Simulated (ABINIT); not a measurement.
A run of ABINIT 10.8.3 (patched build) is set up as follows.

Contents of run.abi:

```
# Pseudopotentials
pp_dirpath "./"
pseudos "Ag.GGA_PBE-JTH.xml, Au.GGA_PBE-JTH.xml"

# Structure
acell 3*1.0
rprim
     5.5142208317     0.0000000000     0.0000000000
     0.0000000000     5.5142208317     0.0000000000
     0.0000000000     0.0000000000     7.9170453936
ntypat 2
znucl 47 79
natom 2
typat 1 2
xred
     0.0000000000     0.0000000000     0.0000000000
     0.5000000000     0.5000000000     0.5000000000
chkprim 0
chksymtnons 0
tolsym 1.0e-6

# Plane-wave basis
ecut 20.0
pawecutdg 40.0
pawxcdev 0

# k points
kptopt 1
ngkpt 9 9 6
nshiftk 1
shiftk 0.0 0.0 0.0

# Exchange and correlation
ixc 11

# Bands and occupations
nband 15
occopt 3
tsmear 0.00183747

# SCF cycle
nstep 100
tolvrs 1.0e-9

# Output
iomode 3
prtwf 0
prtden 0
prteig 0
prtebands 0

# Relaxation
ionmov 22
ntime 60
tolmxf 0.0002
optcell 2
dilatmx 1.08
ecutsm 0.5
```

Potentials or basis: JTH PAW PBE v2.0.

Run with:

```bash
$ abinit run.abi > log 2>&1
```

(1) Estimate the relaxed cell.

(2) Predict the relaxed volume.

(3) What does it give for the band gap on the k mesh?

Answers

(1) a = 2.909 Å, b = 2.909 Å, c = 4.224 Å, α = 90.00°, β = 90.00°, γ = 90.00°.

(2) 17.87 Å³/atom.

(3) none (metal or under the smearing width).

The PBE cell relaxation behind this (2 atoms in its input) took 2 min of wall time on one thread of Arm Neoverse V2. The host was shared with other jobs.
